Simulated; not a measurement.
All numbers below come from DFT PBE, scalar-relativistic, plane waves, PAW, and for the lanthanide a 4f-in-core norm-conserving potential. Settings: cutoff 690 eV, Γ-centred meshes spaced at most about 0.3 Å⁻¹, and about 0.25 Å⁻¹ or finer for metals (2π included), Gaussian smearing. No spin polarisation.

All energies are static (0 K, no zero-point motion).

Problem. Which of these relaxed structures of Tb5C is the lowest in energy?
1.

```xyz
6
Lattice="5.6387 0.0000 0.0000 -2.8194 4.8833 0.0000 0.0000 0.0000 10.0634" Properties=species:S:1:pos:R:3 pbc="T T T"
Tb    0.0000    0.0000    0.0000
Tb    0.0000    3.2555    0.0000
Tb    2.8194    1.6278    0.0000
Tb    0.0000    0.0000    2.9712
Tb    0.0000    0.0000    7.0921
C     0.0000    0.0000    5.0317
```

2.

```xyz
6
Lattice="0.0000 4.4636 4.4636 4.4636 0.0000 4.4636 4.4636 4.4636 0.0000" Properties=species:S:1:pos:R:3 pbc="T T T"
Tb    5.5775    3.3498    5.5775
Tb    5.5775    5.5775    3.3498
Tb    3.3498    3.3498    3.3498
Tb    3.3498    5.5775    5.5775
Tb    6.6954    6.6954    6.6954
C     0.0000    0.0000    0.0000
```

Solution. 1. The other, cell 2, lies 139 meV/atom higher. Forms: cell 1 P6/mmm; cell 2 F-43m. Counting Tb atoms around C (those within 1.25 times the shortest such distance or 1.15 times the sum of covalent radii, 1.27 where that leaves under three; the shortest distance is added where it exceeds 1.18 times the sum of covalent radii): cell 1 has C 2; cell 2 has C 16 from 3.7 Å. Both come from invented guesses. The lowest form computed isn't among them: it has space group P-62m (No. 189), 29.5 Å³/atom and lies 0.76 eV/atom below the best shown. Even the lowest of the cells shown lies +1.18 eV/atom against the elements.

Cells relaxed within their symmetry can be saddle points. Some structure types and database cells were kept out of the candidates from the start, so a known form may be missing.

The lanthanide is trivalent by construction, without f bands, f moments or other valences. The reference runs of the other elements, and any phases without the lanthanide, used 420 eV, which shifts energies against them by under 10 meV/atom. The lanthanide's reference is the lowest of its hcp, dhcp and fcc cells.
